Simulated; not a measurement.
Structures of HfRe3: which is lowest?

Plane-wave DFT with scalar-relativistic PAW potentials, cutoff 420 eV, Γ-centred meshes chosen by cell and gap, Gaussian smearing with energies taken to zero width. Every cell was relaxed (cell and atoms) in a run of its own, within the symmetry of its start. Functional: PBE.

Relaxed structures (starts from databases or built by putting these elements on another compound's sites):
A. Fm-3m, 4 atoms in the computed cell, a = 6.369 Å; sites (symmetry × multiplicity) Hf m-3m × 4, Re -43m × 8 + m-3m × 4; start: built
B. Pm-3n, 8 atoms in the computed cell, a = 5.099 Å; sites (symmetry × multiplicity) Hf m-3. × 2, Re -4m.2 × 6; start: built
C. Pm-3m, 4 atoms in the computed cell, a = 4.030 Å; sites (symmetry × multiplicity) Hf m-3m × 1, Re 4/mm.m × 3; start: built

Q: Rank them by energy. Could pressure change the order?

A:
```csv
structure,group,E − E(lowest) (meV/atom),V (Å³/atom),gap on mesh (eV)
A,Fm-3m,0.0,16.15,0.00
B,Pm-3n,215,16.57,0.00
C,Pm-3m,247,16.36,0.00
```

A is lowest, 215 meV/atom under B. The lowest is also the densest of these, so pressure wouldn't bring one of the others in at first order. Other structures may lie lower than all of these, and vibrations aren't counted.

Spin-orbit coupling is left out, which matters for the bands of heavy elements.

Time and hardware: 3 timed runs behind this (PBE cell relaxation; inputs of 4 to 8 atoms) took 40 s to 1.8 min of wall time each, on one thread of Arm Neoverse V2. Launch command: `dft run input.yaml --threads 1 --pin off --max-ram 2560MiB --backend cpu --events-out ev --progress --plain --runs-dir out`. The hosts were shared, and the program was a development build.
